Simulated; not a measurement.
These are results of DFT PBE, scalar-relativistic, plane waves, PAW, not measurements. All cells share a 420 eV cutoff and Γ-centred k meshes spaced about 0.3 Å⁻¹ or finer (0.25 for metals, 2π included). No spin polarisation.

A search over trial structures of B3As5 gave this relaxed cell.

```
B As
1.0
     3.45363    0.00000    0.00000
    -1.72682    2.99093    0.00000
     0.00000    0.00000   12.37943
B As
3 5
Direct
  0.00000 0.00000 0.47900
  0.33333 0.66667 0.03154
  0.66667 0.33333 0.25539
  0.66667 0.33333 0.42439
  0.00000 0.00000 0.97517
  0.33333 0.66667 0.20038
  0.00000 0.00000 0.64860
  0.33333 0.66667 0.76704
```

Q: Is it a true minimum?

A: As far as tested, yes. The phonons at Γ show no imaginary mode. (Phonon run: 12×12×4 k mesh, Gaussian smearing of 0.10 eV.) After random moves of the atoms it relaxes back. Other q points weren't tested. The optical modes at Γ run from 39 to 647 cm⁻¹. Around B on its first site lie 4 As at 2.10–2.11 Å; B on its second site has 4 As at 2.09–2.11 Å; B on its third site has 4 As at 2.09–2.11 Å; As on its first site has 4 B at 2.09–2.11 Å; 4 more sites not described.

Weakly bound directions are ill-defined at this level, which has no dispersion term. Phonons of metals hang on the k mesh and the smearing.

Wall time of the runs, where recorded: PBE cell relaxation (8 atoms), 2.4 min on one thread; PBE phonon run, 6.9 min on 3 threads. They ran on Intel Xeon 6975P-C (Granite Rapids). Each time covers all that its run computed. The hosts were shared, so the times are rough. The program was a development build.
